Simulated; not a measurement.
## Na started in the widest void in wurtzite AlN, 97 atoms, charge 0

All numbers come from an electronic-structure code (PAW, plane waves, no spin–orbit coupling) at the single k point (¼, ¼, ¼) without its symmetry partners. The atoms were relaxed with PBEsol in a fixed cell; other functionals are single points on those atoms unless said otherwise. The valence top and gap of the host come from its small cell on a dense mesh, with the band extrema sought between the mesh points, lined up by the mean potential, PBEsol gap 4.09 eV, r²SCAN gap 4.82 eV.

Cell: a = 9.341 Å, b = 10.787 Å, c = 9.967 Å, α = 90.00°, β = 90.00°, γ = 90.00°.

Nearest atoms after relaxation, from the placed atom (for vacancies from the middle of the vacant sites): N at 2.10 Å, N at 2.10 Å, N at 2.11 Å, Al at 2.22 Å, Al at 2.22 Å, Al at 2.22 Å, N at 2.29 Å, N at 2.29 Å.

Chemical potentials μ are those of reference phases of the elements at zero temperature by the same functional (the usual solids, diamond for C, grey Sn, and the molecules H2, N2, O2, F2, Cl2, Br2 and S8).

```tsv
functional	E(defect) − E(host) − Σ nμ + q·E_VBM (eV)	monopole (eV)	alignment (eV)	formation energy at E_F = VBM (eV)	moment (μB)	wall time, shared host
PBEsol	7.12	0.00	0.00	7.12	1.0	5.1 s on NVIDIA GB200 (relaxation)
r²SCAN	7.74	0.00	0.00	7.74	1.0	6.5 s on NVIDIA GB200
```

r²SCAN one-electron levels near the gap (the ten most localised at most), from the host's valence top:

| level (eV) | spin | filling | atoms sharing it | element of the atom with most weight |
| --- | --- | --- | --- | --- |
| -0.30 | up | 1.00 | 58.7 | spread |
| -0.29 | down | 1.00 | 58.8 | spread |
| -0.21 | up | 1.00 | 61.4 | spread |
| -0.20 | down | 1.00 | 61.5 | spread |

The charge may sit partly in a band of the host, at the cell's one k point and not at the band edge; then the formation energy is too high and the charge correction doesn't apply as it stands.

All elements are taken at their own reference at once; growth conditions shift these energies, within the limits that competing phases set.

One k point and a cell of this size can leave errors of several tenths of an eV in such numbers.
